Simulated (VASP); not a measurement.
## A VASP 6.6.1 single-point calculation on BP

INCAR

```
NBANDS = 11
PREC = Medium
LASPH = .TRUE.
NSW = 0
GGA = PS
NELM = 120
EDIFF = 1E-7
LREAL = .FALSE.
LCHARG = .FALSE.
SIGMA = 0.05
ENCUT = 520
ISMEAR = 1
LWAVE = .FALSE.
ISIF = 2
IBRION = -1
```

KPOINTS

```
KPOINTS created by Atomic Simulation Environment
0
Gamma
3 3 3
0 0 0
```

POSCAR

```
B  P
 1.0000000000000000
    -0.0390000000000000    2.1120999999999999    2.1572000000000000
     2.1200000000000001   -0.0404000000000000    2.1585000000000001
     2.0979999999999999    2.0914000000000001   -0.0184000000000000
 B   P
   1   1
Cartesian
  0.2102740000000000  2.2203929600000003  2.2794067500000001
  2.0633973000000001  1.9365566900000000  2.0668766600000001
```

The recommended PBE PAW datasets give the neutral cell 8 valence electrons.

Command

```
mpirun -np 1 vasp_std
```

Q: Predict the outcome of this run.

A: It converged. Results: gap between bands v and c on the k mesh -3.03 eV (bands overlap: a metal); least direct gap on the k mesh 0.97 eV; pressure 21.3 GPa; largest force 1.27 eV/Å. Band v is the last that the valence electrons fill when counted band by band, and c is the next.

OSZICAR

```
N       E                     dE             d eps       ncg     rms          rms(c)
DAV:   1     0.752860001945E+01    0.75286E+01   -0.37279E+03   308   0.636E+02
DAV:   2    -0.110725921263E+02   -0.18601E+02   -0.17833E+02   420   0.105E+02
DAV:   3    -0.115507750394E+02   -0.47818E+00   -0.47635E+00   350   0.140E+01
DAV:   4    -0.115520610246E+02   -0.12860E-02   -0.12860E-02   355   0.871E-01
DAV:   5    -0.115520650020E+02   -0.39775E-05   -0.39767E-05   369   0.458E-02    0.757E+00
DAV:   6    -0.110747386171E+02    0.47733E+00   -0.10714E+00   345   0.451E+00    0.393E+00
DAV:   7    -0.110092674548E+02    0.65471E-01   -0.19885E-01   379   0.233E+00    0.132E+00
DAV:   8    -0.110054028210E+02    0.38646E-02   -0.11154E-02   329   0.716E-01    0.381E-01
DAV:   9    -0.110052744359E+02    0.12839E-03   -0.58509E-04   370   0.166E-01    0.639E-02
DAV:  10    -0.110052575419E+02    0.16894E-04   -0.98708E-05   331   0.535E-02    0.203E-02
DAV:  11    -0.110052575708E+02   -0.28839E-07   -0.69416E-06   372   0.171E-02    0.928E-03
DAV:  12    -0.110052576072E+02   -0.36422E-07   -0.14430E-06   345   0.663E-03    0.161E-03
DAV:  13    -0.110052575109E+02    0.96336E-07   -0.14828E-07   184   0.242E-03
   1 F= -.11005258E+02 E0= -.11005063E+02  d E =-.582737E-03
```

These settings aren't sound, so the numbers aren't properties of the crystal.

On sound settings PBEsol gives a gap of -4.07 eV on its mesh and a pressure of 15.8 GPa for the intended cell.

Cost: the VASP run behind this (2 atoms in its input) took 2.7 s on one MPI rank of Intel Xeon Platinum 8488C. The host was shared, so the time is rough.
